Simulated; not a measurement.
# Kick test of a cell of GaNi

The cell was reached from a generator's guess, though it ends in a space group that the Crystallography Open Database lists for this formula.

Theory: DFT PBE, scalar-relativistic, plane waves, PAW. Plane waves to 420 eV, a k mesh through Γ of 18×18×18 on the computed 2-atom cell and Gaussian smearing (0.10 eV); no spin polarisation.

The cell below (2 atoms, space group Pm-3m (No. 221)) is relaxed within its symmetry.

```cif
data_structure
_symmetry_space_group_name_H-M 'P 1'
_symmetry_Int_Tables_number 1
_cell_length_a 2.9180
_cell_length_b 2.9180
_cell_length_c 2.9180
_cell_angle_alpha 90.000
_cell_angle_beta 90.000
_cell_angle_gamma 90.000
_cell_volume 24.85
loop_
_atom_site_label
_atom_site_type_symbol
_atom_site_fract_x
_atom_site_fract_y
_atom_site_fract_z
_atom_site_occupancy
Ga1 Ga 0.50000 0.50000 0.50000 1
Ni1 Ni 0.00000 0.00000 0.00000 1
```

For the test a repeat of it with 8 atoms (edges 2.92, 5.84, 5.84 Å) was strained at random (σ = 1.5 % a component), the atoms were moved at random (σ = 0.10 Å), and all was relaxed again on a coarse 8×4×4 mesh (in the run’s order of axes) with 0.20 eV smearing, with no symmetry imposed.

Trial moments died out on the coarse mesh, so the last step has no spin; another magnetic start might hold.

Task: Is the structure stable against such a distortion?

Result: It returns, within 1 meV/atom of the unmoved cell on that mesh and with the same symmetry when read at 0.1 Å (P-1 at 0.01 Å, so small strains and shifts remain). So it is stable against the distortions that fit this cell and that this random move excites. Modes that don't fit the cell aren't tested.

Wall-clock times with 2 to 8 atoms in the input, where recorded: PBE single point (2 runs), 3.7 to 14 s each; PBE cell relaxation (2 runs), 35 s to 3.2 min each. They ran on one thread of Intel Xeon Platinum 8375C (Ice Lake). Launch command: `dft run input.yaml --threads 1 --pin off --max-ram 2560MiB --backend cpu --events-out ev --progress --plain --runs-dir out`. Each time covers all that its run computed. The hosts were shared, so the times are rough. The program was a development build.
